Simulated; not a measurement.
An input:

```yaml
crystal:
  lattice:
    - [0.0, 2.5396527275, 2.5396527275]
    - [2.5396527275, 0.0, 2.5396527275]
    - [2.5396527275, 2.5396527275, 0.0]
  atoms:
    - { symbol: Cu, position: [0.125, 0.125, 0.125] }
    - { symbol: Cu, position: [0.875, 0.875, 0.875] }
hamiltonian:
  xc: lda
  pseudopotentials:
    kind: paw
    paw:
      Cu: "pseudopotentials/Cu.paw"
basis:
  ecutwfc: 420
  fft_grid_basis: typed
kpoints:
  mp_grid: { grid: [12, 12, 12], shift: [0, 0, 0] }
magnetization:
  spin_polarized: false
scf:
  occupations: { method: fermi_dirac, width: 0.1 }
  lower_state_search: "off"
output:
  stress: true
```

Output

```
Warning: the record states the generating functional pbe (its physics header spells it `PBE`), which answers neither for hamiltonian.xc's functional nor for the lda family's — results may be inconsistent (PPs are generated against a specific XC)
Engine: dft, aarch64-unknown-linux-gnu
Pseudopotentials: kind: paw
Pseudopotential: Cu, paw, valence charge 19, recommended cutoff 420 eV (normal) 
Functional definition: SPW92
  exchange = slater_x
  correlation = pw_c
Crystal: 2 atoms, lattice volume = 32.761 Å³
Basis set: ecut = 420 eV, 645 PW (Γ)
Bands: 23, of which v1, the nominal top of the filled ones, is band 19 counted from 1 (18 counted from 0)
Symmetry: 48 space group operations
Space group: Fd-3m (ITA 227), of the structure as read, at distance tolerance 3.2e-5 Å
k-points: 72 of 1728
Non-local potential: Cu, projectors of the file, l = 0: 3, l = 1: 2, l = 2: 3, l = 3: 1
PAW form: soft (Blöchl's): semilocal exchange-correlation on the pseudo side does not see the compensation charge
PAW frozen core: Cu, regenerated for the run's functional, and the local potential with it (the file was generated under x = pbe(κ = 0.804, μ = 0.2195149727645171), c = pbe(β = 0.06672455060314922))
PAW one-centre angular grid: Cu, 590 points (default); XC on 64 Gauss nodes
Initial density: superposition of atomic densities (neutral atoms: chi_scale 0, normalization atom), corrected by the library's trained network
Initial wavefunctions: pseudopotential atomic-orbital guess
Functional: x = slater, c = lda
SCF iter   1: F=—  HF=-13108.979858 eV  |F-HF|=—  |Δ(HF+E_count)|=         —  Δρ=1.97e-2  dr2=5.56e-2  ethr=1.77e-3  ⟨swp⟩=5.4  Hψ=6297  notcnv=0
SCF iter   2: F=—  HF=-13108.976984 eV  |F-HF|=—  |Δ(HF+E_count)|=   2.87e-3  Δρ=1.19e-2  dr2=2.91e-2  ethr=1.46e-4  ⟨swp⟩=2.8  Hψ=3773  notcnv=0
SCF iter   3: F=—  HF=-13108.966876 eV  |F-HF|=—  |Δ(HF+E_count)|=   1.01e-2  Δρ=2.59e-3  dr2=9.25e-4  ethr=7.65e-5  ⟨swp⟩=2.0  Hψ=2690  notcnv=0
SCF iter   4: F=—  HF=-13108.966553 eV  |F-HF|=—  |Δ(HF+E_count)|=   3.23e-4  Δρ=5.08e-4  dr2=1.26e-4  ethr=2.44e-6  ⟨swp⟩=2.0  Hψ=2046  notcnv=0
SCF iter   5: F=—  HF=-13108.966527 eV  |F-HF|=—  |Δ(HF+E_count)|=   2.67e-5  Δρ=1.91e-4  dr2=2.12e-5  ethr=3.31e-7  ⟨swp⟩=1.1  Hψ=1660  notcnv=0
SCF iter   6: F=—  HF=-13108.966514 eV  |F-HF|=—  |Δ(HF+E_count)|=   1.27e-5  Δρ=1.21e-4  dr2=2.68e-6  ethr=5.57e-8  ⟨swp⟩=2.0  Hψ=2371  notcnv=0
SCF iter   7: F=-13108.966515 eV  HF=-13108.966515 eV  |F-HF|=5.63e-8  |Δ(HF+E_count)|=   9.54e-7  Δρ=1.90e-5  dr2=8.88e-8  ethr=2.63e-10  ⟨swp⟩=2.8  Hψ=6511  notcnv=0
SCF 1 converged in 7 iterations: F = -13108.966515 eV  dr2 = 8.88e-8
SCF converged after 7 iterations
Free energy (F): -13108.966515 eV
Harris-Foulkes:  -13108.966515 eV  (|F-HF|=5.63e-8)
Internal energy: -13108.941073 eV  (E = F + TS)
E sigma→0 (E₀):  -13108.953794 eV
Entropy (-TS):   -0.025442 eV (-12.721 meV/atom)
Fermi energy:    10.267969 eV
--- Per-component energies (eV) ---
  E_band       = -948.131991
  E_kinetic    = 602.307885
  E_local      = -10048.314013  (includes V_loc(G=0)·N_el)
  E_nonlocal   = 793.986602
  E_hartree    = 4422.451810
  E_xc         = -176.127511
  E_vxc        = -228.402519  (∫ρ·V_xc dr)
  E_paw        = -3191.179021  (= ΣΔE_a)
  E_vpaw       = -912.605075  (= ΣTr[D̂ρ^β])
  E_aug_tail   = 0.000496  (compensation charges beyond the density's cutoff)
  E_ewald      = -5512.966642
  E_core_change = 0.899320  (= ΣΔE_core)
  E_smearing   = -0.025442  (= −TS)
  E_closure    = 0.000000  (closes the sum)
  Σ components = -13108.966515   (vs F -13108.966515, Δ=0.00e0)
--- Stress (GPa, compression-positive) ---
        3.510336      -0.000000       0.000000
       -0.000000       3.510336       0.000000
        0.000000       0.000000       3.510336
  P = ⅓ Tr σ = 3.5103 GPa (35.103 kbar)
```

Time and hardware: the run behind this (2 atoms in its input) took 1.4 s on 2 threads (processor not recorded). The program was a development build.
